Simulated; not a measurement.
An ordered 4-atom cell of LiGaO2 on the rocksalt lattice (R-3m) (r2SCAN geometry), in the program:

```yaml
crystal:
  lattice:
    - [1.45384, 0.83938, 4.80238]
    - [-1.45384, 0.83938, 4.80238]
    - [0.00000, -1.67875, 4.80238]
  atoms:
    - { symbol: Li, position: [0.00000, 0.00000, 0.00000] }
    - { symbol: Ga, position: [0.50000, 0.50000, 0.50000] }
    - { symbol: O, position: [0.24149, 0.24149, 0.24149] }
    - { symbol: O, position: [0.75851, 0.75851, 0.75851] }
```

G0W0@PBE with 132 empty bands, a screening cutoff of 140 eV and a 6×6×6 mesh (PAW, contour deformation) gives 6.178 eV over the mesh points, from a PBE gap of 4.167 eV; it sums over 146 bands with 129 plane waves in the screening and a wave cutoff of 420 eV. No extrapolation in bands, cutoff or mesh was made for G0W0. Spin-unpolarised throughout. Whether this structure exists isn't addressed.

**Question.** Estimate the gap with starting point r2SCAN.

**Answer.** 6.596 eV (+0.418 eV), from a Kohn-Sham gap of 4.885 eV.

**Question.** Estimate the gap with frequency model Godby-Needs pole.

**Answer.** 6.184 eV (+0.006 eV), from a Kohn-Sham gap of 4.167 eV.

**Question.** Another run gave a Kohn-Sham gap of 4.167 eV and a G0W0 gap of 6.198 eV, summing over 256 bands with 239 plane waves in the screening and a wave cutoff of 420 eV. What was changed?

**Answer.** Empty bands 242, screening cutoff 210 eV. The counts of bands and plane waves show it.

**Question.** Another run gave a Kohn-Sham gap of 4.167 eV and a G0W0 gap of 6.065 eV, summing over 71 bands with 61 plane waves in the screening and a wave cutoff of 420 eV. What was changed?

**Answer.** Empty bands 57, screening cutoff 80 eV. The counts of bands and plane waves show it.

With a shallow d shell on the cation, G0W0 converges slowly in bands and cutoff, so these values are in doubt.

Run times: 5 timed runs behind this (inputs of 4 atoms) took 2.2 to 14 min of wall time each (median 5.3 min), on 2 threads of Intel Xeon Platinum 8375C (Ice Lake). Launch command: `dft run input.yaml --threads 2 --pin off --max-ram 3686MiB --backend cpu --events-out ev --progress --plain --runs-dir out`. The hosts were shared with other jobs. The program was a development build.
